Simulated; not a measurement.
**CuRhO2 (delafossite (3R) type): optics runs under varied settings**

Which of these optics inputs for CuRhO2 (delafossite (3R) type) end well? Each is run as it stands.

Method: plane waves, PAW; the settings change from run to run, as each input shows.

2 further runs of the same task are left out: 2 that didn't finish. Runs told in other sessions of the task aren't counted.

### 1 Starting point

Symmetry: R-3m, No. 166, trigonal system. The conventional cell has a = 3.086 Å, b = 3.086 Å, c = 17.023 Å, α = 90.00°, β = 90.00°, γ = 120.00°. Cu (site symmetry -3m) is surrounded by 2 O at 1.83 Å. Rh (site symmetry -3m) has 6 O at 2.05 Å in its first shell of neighbours. Around O (site symmetry 3m) lie 1 Cu at 1.83 Å and 3 Rh at 2.05 Å.

Coordinates:

```
Cu Rh O
1.0
     1.54275    0.89071    5.67430
    -1.54275    0.89071    5.67430
     0.00000   -1.78141    5.67430
Cu Rh O
1 1 2
Direct
  0.00000 0.00000 0.00000
  0.50000 0.50000 0.50000
  0.10724 0.10724 0.10724
  0.89276 0.89276 0.89276
```

The cell was relaxed beforehand with r2SCAN; those runs aren't shown. No spin polarisation is used; should the compound be magnetic, its bands and low-energy spectrum would differ.

For scale, an earlier run with the standard settings (PBE, 8×8×8, gaussian width 0.1 eV, scissors 0 eV) gave ε∞ 12.70 (xx, yy), 11.80 (zz); tallest peak of ε₂: 12.9 at 1.95 eV.

### 2 Run 1

The input, input.yaml:

```yaml
crystal:
  lattice:
    - [1.5427501028, 0.8907071872, 5.6743005658]
    - [-1.5427501028, 0.8907071872, 5.6743005658]
    - [0.0, -1.7814143743, 5.6743005658]
  atoms:
    - { symbol: Cu, position: [0.0, 0.0, 0.0] }
    - { symbol: Rh, position: [0.5, 0.5, 0.5] }
    - { symbol: O, position: [0.1072388984, 0.1072388984, 0.1072388984] }
    - { symbol: O, position: [0.8927611016, 0.8927611016, 0.8927611016] }
kpoints:
  mp_grid: { grid: [1, 1, 1] }
hamiltonian:
  xc: pbe
scf:
  occupations: { method: fixed }
output:
  optics:
    e_range: [2, 10]
    de: 0.05
    sigma: 0.05
    scissors: 0.3
    scheme: fermi_dirac
    bands: scf
```

Started as:

```bash
dft run input.yaml --threads 4 --pin off --max-ram 3686MiB --backend cpu --events-out ev --progress --plain --runs-dir out
```

The program printed:

```text
Warning: RAYON_NUM_THREADS=4 ignored (pool sized by the plan → 4); use --threads N
basis.fft_grid_basis auto: the FFT boxes are laid along the combinations [[1, 0, -1], [0, 1, -1], [0, 0, 1]] of the cell's own vectors, 3.086, 3.086 and 5.947 Å long. The dense box has 24×24×40 points. Along the cell's own vectors, as sized, it would have 40×40×40, 2.78 times as many. Of the 12 symmetry operations that the crystal satisfies within crystal.symmetry.tolerance (time reversal apart; of a slab, those that keep its plane) the dense box along the cell's own vectors carries 12, and the one as laid loses 8 of those. basis.fft_grid_basis: typed keeps the cell's own vectors: state it where this run's energies or levels are differenced outside the engine with another run's, or held beside a run that keeps those vectors.
Engine: dft, aarch64-unknown-linux-gnu
Pseudopotentials: kind: paw
Pseudopotential: Cu, paw, valence charge 19, recommended cutoff 420 eV (normal), Cu.paw
Pseudopotential: Rh, paw, valence charge 17, recommended cutoff 420 eV (normal), Rh.paw
Pseudopotential: O, paw, valence charge 6, recommended cutoff 420 eV (normal), O.paw
Functional definition: PBE
  parameter kappa = 0.804
  parameter beta = 0.06672455060314922
  exchange = pbe_x(kappa = kappa, mu = beta*pi^2/3)
  correlation = pbe_c(beta = beta)
Crystal: 4 atoms, lattice volume = 46.784 Å³
Basis set: ecut = 420 eV, 895 PW (Γ), FFT grids on a1−a3, a2−a3, a3
Bands: 29, of which v1, the nominal top of the filled ones, is band 24 counted from 1 (23 counted from 0)
Symmetry: 12 space group operations
Space group: R-3m (ITA 166), of the structure as read, at distance tolerance 3.6e-5 Å
k-points: 1
Non-local potential: Cu, projectors of the file, l = 0: 3, l = 1: 2, l = 2: 3, l = 3: 1
Non-local potential: Rh, projectors of the file, l = 0: 3, l = 1: 2, l = 2: 2, l = 3: 1
Non-local potential: O, projectors of the file, l = 0: 2, l = 1: 2, l = 2: 1
PAW form: soft (Blöchl's): semilocal exchange-correlation on the pseudo side does not see the compensation charge
PAW one-centre angular grid: Cu, 590 points (default); XC on 64 Gauss nodes
PAW one-centre angular grid: Rh, 590 points (default); XC on 64 Gauss nodes
PAW one-centre angular grid: O, 110 points (default); XC on 64 Gauss nodes
Initial density: superposition of atomic densities (neutral atoms: chi_scale 0, normalization atom), corrected by the library's trained network
Initial wavefunctions: pseudopotential atomic-orbital guess
Functional: x = pbe(κ = 0.804, μ = 0.2195149727645171), c = pbe(β = 0.06672455060314922)
SCF iter   1: F=—  HF=-14163.897077 eV  |F-HF|=—  |Δ(HF+E_count)|=         —  Δρ=1.01e-1  dr2=1.94e0  ethr=1.77e-3  ⟨swp⟩=4.0  Hψ=105  notcnv=0  defer=2
preconditioner: auto → none  [insulator: Δε(μ)=2.863 eV  Ē_g=9.988 eV  n_scr=16 (ndim 8)  ℏωp=30.7 eV  f_vac=0.032  ε∞_Penn≈10.5]
SCF iter   2: F=—  HF=-14164.183159 eV  |F-HF|=—  |Δ(HF+E_count)|=   2.86e-1  Δρ=1.04e-1  dr2=4.42e0  ethr=1.77e-3  ⟨swp⟩=2.0  Hψ=64  notcnv=0  defer=2  recentre
SCF iter   3: F=—  HF=-14163.690478 eV  |F-HF|=—  |Δ(HF+E_count)|=   4.93e-1  Δρ=7.48e-2  dr2=1.72e0  ethr=1.77e-3  ⟨swp⟩=3.0  Hψ=65  notcnv=0  defer=2
SCF iter   4: F=—  HF=-14163.471153 eV  |F-HF|=—  |Δ(HF+E_count)|=   2.19e-1  Δρ=1.03e-2  dr2=2.72e-2  ethr=1.77e-3  ⟨swp⟩=2.0  Hψ=50  notcnv=0  defer=2
SCF iter   5: F=—  HF=-14163.470541 eV  |F-HF|=—  |Δ(HF+E_count)|=   6.13e-4  Δρ=3.24e-3  dr2=2.54e-3  ethr=5.67e-5  ⟨swp⟩=2.0  Hψ=47  notcnv=0  defer=2
SCF iter   6: F=—  HF=-14163.471335 eV  |F-HF|=—  |Δ(HF+E_count)|=   7.95e-4  Δρ=1.49e-3  dr2=5.97e-4  ethr=5.29e-6  ⟨swp⟩=2.0  Hψ=31  notcnv=0  defer=2
SCF iter   7: F=—  HF=-14163.471645 eV  |F-HF|=—  |Δ(HF+E_count)|=   3.10e-4  Δρ=6.38e-4  dr2=1.58e-4  ethr=1.24e-6  ⟨swp⟩=2.0  Hψ=47  notcnv=0  defer=2
SCF iter   8: F=—  HF=-14163.471631 eV  |F-HF|=—  |Δ(HF+E_count)|=   1.40e-5  Δρ=1.45e-4  dr2=2.78e-6  ethr=3.30e-7  ⟨swp⟩=2.0  Hψ=38  notcnv=0  defer=1
SCF iter   9: F=—  HF=-14163.471626 eV  |F-HF|=—  |Δ(HF+E_count)|=   5.15e-6  Δρ=4.62e-5  dr2=5.63e-7  ethr=5.79e-9  ⟨swp⟩=2.0  Hψ=43  notcnv=0  defer=1
SCF iter  10: F=—  HF=-14163.471626 eV  |F-HF|=—  |Δ(HF+E_count)|=   4.38e-8  Δρ=5.11e-6  dr2=5.63e-9  ethr=1.17e-9  ⟨swp⟩=2.0  Hψ=35  notcnv=0  defer=1
SCF iter  11: F=—  HF=-14163.471626 eV  |F-HF|=—  |Δ(HF+E_count)|=   3.71e-9  Δρ=1.26e-6  dr2=3.93e-10  ethr=1.17e-11  ⟨swp⟩=2.0  Hψ=45  notcnv=0  defer=1
SCF iter  12: F=—  HF=-14163.471626 eV  |F-HF|=—  |Δ(HF+E_count)|=  1.38e-10  Δρ=6.00e-7  dr2=1.51e-10  ethr=1.00e-12  ⟨swp⟩=2.0  Hψ=40  notcnv=0  defer=1
SCF iter  13: F=-14163.471626 eV  HF=-14163.471626 eV  |F-HF|=3.64e-12  |Δ(HF+E_count)|=  2.00e-11  Δρ=1.09e-7  dr2=6.36e-12  ethr=1.00e-12  ⟨swp⟩=7.0  Hψ=99  notcnv=0
SCF 1 converged in 13 iterations: F = -14163.471626 eV  dr2 = 6.36e-12
Optics k sum: 0 of 1 k-points
[...]
SCF converged after 13 iterations
Free energy (F): -14163.471626 eV
Harris-Foulkes:  -14163.471626 eV  (|F-HF|=3.64e-12)
Internal energy: -14163.471626 eV  (E = F + TS)
E sigma→0 (E₀):  -14163.471626 eV
Fermi energy:    11.868977 eV
--- Per-component energies (eV) ---
  E_band       = -661.306016
  E_kinetic    = 1220.704844
  E_local      = -7453.704905  (includes V_loc(G=0)·N_el)
  E_nonlocal   = 829.882430
  E_hartree    = 3048.941654
  E_xc         = -456.899673
  E_vxc        = -579.593307  (∫ρ·V_xc dr)
  E_paw        = -5556.490351  (= ΣΔE_a)
  E_vpaw       = -776.484556  (= ΣTr[D̂ρ^β])
  E_aug_tail   = 0.006240  (compensation charges beyond the density's cutoff)
  E_ewald      = -5795.911864
  E_smearing   = -0.000000  (= −TS)
  E_closure    = -0.000000  (closes the sum)
  Σ components = -14163.471626   (vs F -14163.471626, Δ=0.00e0)
--- Band table (eV) ---
  k-point 0: bands = ["-100.1543", "-66.1480", "-58.1624", "-57.1488", "-57.1488", "-34.2289", "-34.2289", "-33.5728", "-7.8672", "-6.5093", "4.0091", "5.5708", "5.5708", "8.2551", "8.6327", "9.1481", "9.1481", "9.9580", "9.9580", "10.3453", "10.3453", "10.8531", "10.8531", "11.8690", "14.2875", "15.1834", "15.1834", "19.2035", "20.8640"]
```

Wall time 2.4 s (4 threads of Arm Neoverse V2, shared host); peak memory 0.54 GiB.

optics.tsv begins:

```
# eps_inf(xx yy zz) = 9.423737 9.423737 8.368450
# eps_inf_bands = summed_by_request
# eps_inf_summed_bands(xx yy zz) = 9.423737 9.423737 8.368450
# eps2_relative_error = 0.3432
# eps_inf_relative_error = 0.0838
# f_sum_n_eff(xx yy zz) = 7.901309 7.901309 8.363230 of n_electrons = 48.000000
# n_bands = 29
# valid_up_to_ev = 8.758775
# least_direct_gap_ev = 2.418498e0 at k(fractional) = 0.000000 0.000000 0.000000, k_point = 0, channel = 0, bands = 23 24 (counted from 0)
```

The dielectric function from optics.tsv (yy equals xx), one row in 4 (narrow peaks fall between the rows), cut at 8.8 eV, above which the bands summed leave lines out:

```csv
E (eV),ε₂ xx,ε₂ zz,ε₁ xx,ε₁ zz
2.00,5.10,5.49,11.58,10.27
2.20,6.80,6.27,11.70,8.73
2.40,8.59,6.75,9.83,7.96
2.60,7.94,6.97,8.26,6.82
2.80,8.54,7.24,8.49,5.53
3.00,9.48,5.67,6.91,4.93
3.20,9.05,5.72,5.90,5.82
3.40,9.19,6.52,5.19,5.74
3.60,9.60,7.39,4.05,4.84
3.80,8.44,6.72,2.43,3.90
4.00,7.27,6.66,2.44,3.45
4.20,6.92,5.90,2.91,3.95
4.40,7.66,7.57,3.24,4.06
4.60,7.18,9.15,1.69,3.42
4.80,7.26,9.00,2.20,-1.04
5.00,7.22,5.58,0.76,-2.38
5.20,5.63,3.14,0.45,-1.08
5.40,4.99,2.61,1.57,0.44
5.60,5.59,2.72,2.29,1.25
5.80,6.23,2.81,2.06,1.71
6.00,6.45,2.71,1.69,2.19
6.20,6.41,2.95,1.68,3.18
6.40,7.27,4.41,1.60,3.47
6.60,7.55,5.02,0.73,3.02
6.80,8.17,5.54,0.05,2.30
7.00,8.71,5.44,-1.52,2.11
7.20,7.38,6.56,-3.16,2.38
7.40,6.49,8.03,-4.04,-0.25
7.60,4.79,5.86,-4.67,-2.13
7.80,3.31,4.41,-4.28,-2.09
8.00,2.33,3.21,-3.69,-1.77
8.20,1.78,2.75,-2.86,-0.91
8.40,1.65,2.76,-2.14,-0.36
8.60,1.89,3.09,-1.82,0.00
```

Tallest peaks of ε₂ in the range shown (mean of the periodic axes): 8.1 at 2.45 eV, 8.3 at 2.90 eV, 8.9 at 3.60 eV. The program's own estimate of the error of ε₂ is over 5 %, so the mesh doesn't settle this spectrum.

Diagnosis: The run ends without an error, but its result can't be used. The mesh is a single k point. To mend it, use a mesh like that of the sound run.

### 3 Run 2

input.yaml, as its differences from that of step 2:

```diff
@@ -11,3 +11,3 @@
 kpoints:
-  mp_grid: { grid: [1, 1, 1] }
+  mp_grid: { grid: [8, 8, 8] }
 hamiltonian:
@@ -18,7 +18,8 @@
   optics:
-    e_range: [2, 10]
+    e_range: [0, 20]
     de: 0.05
-    sigma: 0.05
-    scissors: 0.3
-    scheme: fermi_dirac
+    sigma: 0.4
+    scissors: 2.5
+    scheme: gaussian
     bands: scf
+    kdotp_interpolation: "off"
```

Started as:

```bash
dft run input.yaml --threads 4 --pin off --max-ram 3686MiB --backend cpu --events-out ev --progress --plain --runs-dir out
```

The program printed:

```text
Warning: RAYON_NUM_THREADS=4 ignored (pool sized by the plan → 4); use --threads N
basis.fft_grid_basis auto: the FFT boxes are laid along the combinations [[1, 0, -1], [0, 1, -1], [0, 0, 1]] of the cell's own vectors, 3.086, 3.086 and 5.947 Å long. The dense box has 24×24×40 points. Along the cell's own vectors, as sized, it would have 40×40×40, 2.78 times as many. Of the 12 symmetry operations that the crystal satisfies within crystal.symmetry.tolerance (time reversal apart; of a slab, those that keep its plane) the dense box along the cell's own vectors carries 12, and the one as laid loses 8 of those. basis.fft_grid_basis: typed keeps the cell's own vectors: state it where this run's energies or levels are differenced outside the engine with another run's, or held beside a run that keeps those vectors.
Engine: dft, aarch64-unknown-linux-gnu
Pseudopotentials: kind: paw
Pseudopotential: Cu, paw, valence charge 19, recommended cutoff 420 eV (normal), Cu.paw
Pseudopotential: Rh, paw, valence charge 17, recommended cutoff 420 eV (normal), Rh.paw
Pseudopotential: O, paw, valence charge 6, recommended cutoff 420 eV (normal), O.paw
Functional definition: PBE
  parameter kappa = 0.804
  parameter beta = 0.06672455060314922
  exchange = pbe_x(kappa = kappa, mu = beta*pi^2/3)
  correlation = pbe_c(beta = beta)
Crystal: 4 atoms, lattice volume = 46.784 Å³
Basis set: ecut = 420 eV, 895 PW (Γ), FFT grids on a1−a3, a2−a3, a3
Bands: 29, of which v1, the nominal top of the filled ones, is band 24 counted from 1 (23 counted from 0)
Symmetry: 12 space group operations
Space group: R-3m (ITA 166), of the structure as read, at distance tolerance 3.6e-5 Å
k-points: 65 of 512
Non-local potential: Cu, projectors of the file, l = 0: 3, l = 1: 2, l = 2: 3, l = 3: 1
Non-local potential: Rh, projectors of the file, l = 0: 3, l = 1: 2, l = 2: 2, l = 3: 1
Non-local potential: O, projectors of the file, l = 0: 2, l = 1: 2, l = 2: 1
PAW form: soft (Blöchl's): semilocal exchange-correlation on the pseudo side does not see the compensation charge
PAW one-centre angular grid: Cu, 590 points (default); XC on 64 Gauss nodes
PAW one-centre angular grid: Rh, 590 points (default); XC on 64 Gauss nodes
PAW one-centre angular grid: O, 110 points (default); XC on 64 Gauss nodes
Initial density: superposition of atomic densities (neutral atoms: chi_scale 0, normalization atom), corrected by the library's trained network
Initial wavefunctions: pseudopotential atomic-orbital guess
Functional: x = pbe(κ = 0.804, μ = 0.2195149727645171), c = pbe(β = 0.06672455060314922)
SCF iter   1: F=—  HF=-14160.450537 eV  |F-HF|=—  |Δ(HF+E_count)|=         —  Δρ=5.67e-3  dr2=2.13e-2  ethr=1.77e-3  ⟨swp⟩=4.1  Hψ=6532  notcnv=0  defer=175
preconditioner: auto → none  [insulator: Δε(μ)=0.874 eV  Ē_g=10.099 eV  n_scr=16 (ndim 8)  ℏωp=30.7 eV  f_vac=0.032  ε∞_Penn≈10.2]
SCF iter   2: F=—  HF=-14160.464183 eV  |F-HF|=—  |Δ(HF+E_count)|=   1.36e-2  Δρ=1.52e-2  dr2=1.07e-1  ethr=4.43e-5  ⟨swp⟩=2.1  Hψ=3696  notcnv=0  defer=192
SCF iter   3: F=—  HF=-14160.448672 eV  |F-HF|=—  |Δ(HF+E_count)|=   1.55e-2  Δρ=1.87e-3  dr2=8.29e-4  ethr=4.43e-5  ⟨swp⟩=2.2  Hψ=3101  notcnv=0  defer=192
SCF iter   4: F=—  HF=-14160.448611 eV  |F-HF|=—  |Δ(HF+E_count)|=   6.12e-5  Δρ=7.75e-4  dr2=8.86e-5  ethr=1.73e-6  ⟨swp⟩=2.0  Hψ=3056  notcnv=0  defer=192
SCF iter   5: F=—  HF=-14160.448702 eV  |F-HF|=—  |Δ(HF+E_count)|=   9.13e-5  Δρ=4.88e-4  dr2=8.94e-5  ethr=1.85e-7  ⟨swp⟩=2.0  Hψ=2901  notcnv=0  defer=182
SCF iter   6: F=—  HF=-14160.448697 eV  |F-HF|=—  |Δ(HF+E_count)|=   4.64e-6  Δρ=9.33e-5  dr2=3.28e-6  ethr=1.85e-7  ⟨swp⟩=2.1  Hψ=2726  notcnv=0  defer=65
SCF iter   7: F=—  HF=-14160.448693 eV  |F-HF|=—  |Δ(HF+E_count)|=   4.00e-6  Δρ=1.85e-5  dr2=6.24e-8  ethr=6.83e-9  ⟨swp⟩=2.5  Hψ=2593  notcnv=0  defer=65
SCF iter   8: F=—  HF=-14160.448694 eV  |F-HF|=—  |Δ(HF+E_count)|=   1.10e-7  Δρ=5.64e-6  dr2=4.65e-9  ethr=1.30e-10  ⟨swp⟩=2.0  Hψ=2925  notcnv=0  defer=65
SCF iter   9: F=—  HF=-14160.448694 eV  |F-HF|=—  |Δ(HF+E_count)|=   1.03e-8  Δρ=7.62e-7  dr2=1.37e-10  ethr=9.69e-12  ⟨swp⟩=2.0  Hψ=2868  notcnv=0  defer=65
SCF iter  10: F=-14160.448694 eV  HF=-14160.448694 eV  |F-HF|=0.00e0  |Δ(HF+E_count)|=  2.69e-10  Δρ=1.24e-7  dr2=3.84e-12  ethr=1.00e-12  ⟨swp⟩=7.8  Hψ=7452  notcnv=0
SCF 1 converged in 10 iterations: F = -14160.448694 eV  dr2 = 3.84e-12
NSCF: frozen V_eff on 1 k-points
NSCF: frozen V_eff on 1 k-points
NSCF: frozen V_eff on 1 k-points
SCF converged after 10 iterations
Free energy (F): -14160.448694 eV
Harris-Foulkes:  -14160.448694 eV  (|F-HF|=0.00e0)
Internal energy: -14160.448694 eV  (E = F + TS)
E sigma→0 (E₀):  -14160.448694 eV
Fermi energy:    12.544807 eV
--- Per-component energies (eV) ---
  E_band       = -645.374471
  E_kinetic    = 1220.925963
  E_local      = -7478.993189  (includes V_loc(G=0)·N_el)
  E_nonlocal   = 846.202045
  E_hartree    = 3071.308967
  E_xc         = -455.517408
  E_vxc        = -577.806239  (∫ρ·V_xc dr)
  E_paw        = -5568.469394  (= ΣΔE_a)
  E_vpaw       = -798.327055  (= ΣTr[D̂ρ^β])
  E_aug_tail   = 0.006187  (compensation charges beyond the density's cutoff)
  E_ewald      = -5795.911864
  E_smearing   = -0.000000  (= −TS)
  E_closure    = -0.000000  (closes the sum)
  Σ components = -14160.448694   (vs F -14160.448694, Δ=0.00e0)
--- Band table (eV; the first three rows and the last of 65) ---
  k-point 0: bands = ["-99.3958", "-66.1108", "-56.9885", "-56.6773", "-56.6773", "-34.0109", "-34.0109", "-33.9110", "-7.7072", "-6.3056", "4.2161", "5.7277", "5.7277", "8.3429", "8.8856", "9.3206", "9.3206", "10.4642", "10.4642", "10.6036", "10.6036", "10.9632", "10.9632", "11.7680", "14.7111", "15.3764", "15.3764", "19.1062", "20.6677"]
  k-point 1: bands = ["-99.3957", "-66.1088", "-56.9884", "-56.6783", "-56.6776", "-34.0357", "-34.0165", "-33.9068", "-7.5700", "-6.3606", "4.4309", "5.6131", "5.8649", "8.2080", "8.5850", "8.8800", "9.3682", "10.5170", "10.5582", "10.5896", "10.6569", "11.1572", "11.3603", "11.8169", "14.8444", "15.0638", "15.2580", "19.7333", "20.9619"]
  k-point 2: bands = ["-99.3956", "-66.1041", "-56.9882", "-56.6809", "-56.6782", "-34.0950", "-34.0301", "-33.8966", "-7.2296", "-6.4899", "4.9758", "5.5249", "6.1780", "7.0045", "8.2954", "8.6022", "9.7369", "10.5173", "10.6677", "10.7036", "10.8259", "11.3936", "11.8915", "11.9855", "14.3760", "15.0414", "15.3436", "20.8542", "21.4628"]
  k-point 64: bands = ["-99.3958", "-66.1108", "-56.9886", "-56.6773", "-56.6773", "-34.0109", "-34.0109", "-33.9111", "-7.5574", "-6.5190", "5.2296", "5.8122", "5.8122", "6.6401", "8.7396", "8.7396", "8.9943", "10.5647", "10.5647", "10.7917", "10.7917", "11.4182", "11.4182", "12.2597", "15.0796", "15.0796", "15.8618", "17.4235", "21.2779"]
```

It took 1.9 s on 4 threads of Arm Neoverse V2, shared host; peak memory 0.39 GiB.

optics.tsv begins:

```
# eps_inf(xx yy zz) = 6.844189 6.844189 6.235972
# eps_inf_bands = summed_by_request
# eps_inf_summed_bands(xx yy zz) = 6.844189 6.844189 6.235972
# eps_inf_relative_error = 0.0161
# f_sum_n_eff(xx yy zz) = 8.097428 8.097428 8.589671 of n_electrons = 48.000000
# n_bands = 29
# valid_up_to_ev = 9.686184
# least_direct_gap_ev = 1.248342e0 at k(fractional) = 0.250000 -0.500000 -0.500000, k_point = 55, channel = 0, bands = 23 24 (counted from 0)
```

The dielectric function from optics.tsv (yy equals xx), one row in 9, cut at 9.7 eV, above which the bands summed leave lines out:

```csv
E (eV),ε₂ xx,ε₂ zz,ε₁ xx,ε₁ zz
2.80,0.00,0.01,9.18,8.57
3.25,0.26,0.71,11.15,10.93
3.70,3.25,5.46,14.21,12.39
4.15,8.96,8.36,13.39,8.96
4.60,11.82,8.86,8.87,6.11
5.05,10.74,7.41,5.49,4.78
5.50,10.74,8.64,4.94,4.73
5.95,12.03,9.21,2.30,2.49
6.40,10.55,9.11,-1.37,-0.43
6.85,7.07,5.45,-3.16,-2.73
7.30,3.76,2.68,-1.48,-0.87
7.75,3.76,2.45,0.89,0.56
8.20,5.36,2.15,2.11,1.76
8.65,7.14,3.13,1.00,3.48
9.10,8.13,6.06,-1.17,3.54
9.55,6.42,7.42,-4.32,0.15
```

Tallest peaks of ε₂ in the range shown (mean of the periodic axes): 10.8 at 4.60 eV, 11.1 at 6.00 eV, 7.7 at 9.25 eV.

### 4 Summary

```tsv
run	settings	ended	result	fault	time
1	PBE, 1×1×1, fermi-dirac width 0.05 eV, scissors 0.3 eV	converged	ε∞ 9.42 (xx, yy), 8.37 (zz); tallest peak of ε₂: 8.9 at 3.60 eV (complete to 8.8 eV) (peaks narrower than the grid or mesh resolves)	the mesh is a single k point	2.4 s
2	PBE, 8×8×8, gaussian width 0.4 eV, scissors 2.5 eV	converged	ε∞ 6.84 (xx, yy), 6.24 (zz); tallest peak of ε₂: 11.1 at 6.00 eV (complete to 9.7 eV)		1.9 s
```

**Reading.** 2 converged. These values shouldn't be quoted for the material: the settings weren't chosen for accuracy.
